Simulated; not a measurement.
Two states of CoCl2

```
CELL_PARAMETERS angstrom
5.89567 0.00000 0.00000
0.00000 5.89567 0.00000
0.00000 0.00000 3.87553
ATOMIC_POSITIONS crystal
Co 0.00000 0.00000 0.00000
Co 0.50000 0.50000 0.50000
Cl 0.30400 0.30400 0.00000
Cl 0.69600 0.69600 0.00000
Cl 0.80400 0.19600 0.50000
Cl 0.19600 0.80400 0.50000
```

The numbers come from plane-wave PAW DFT: PBE, with U_eff = 2.62 eV on Co d (all-electron-ortho-atomic projectors), 420 eV, 4×4×6 Γ-centred k points, fermi-dirac occupations (width 0.1 eV). Nothing was relaxed.

State A: Co1 up, Co2 down (collinear spin). State B: Co1 up, Co2 up (collinear spin).

Task: Which state is lower, and how do they differ?

Result: State A is lower by 11.3 meV an atom at zero smearing.

| state | free energy (meV/atom) | largest moment in a small sphere (μB) | net moment (μB/cell) | gap on mesh (eV) | pressure (GPa) | largest force (eV/Å) |
| --- | --- | --- | --- | --- | --- | --- |
| A | 0.0 | 2.63 | 0.00 | 2.16 | -3.8 | 0.17 |
| B | 11.3 | 2.67 | 6.00 | 1.82 | -3.6 | 0.17 |

Origin: a known structure type with other elements, at an estimated volume, so it need not be a known compound. Caveats: gaps of Fe, Co and Ni magnets come out low on these datasets.

Of two timed runs behind this (inputs of 6 atoms), the shorter took 89 s of wall time and the longer 1.9 min, on one thread (processor not recorded). The program was a development build.
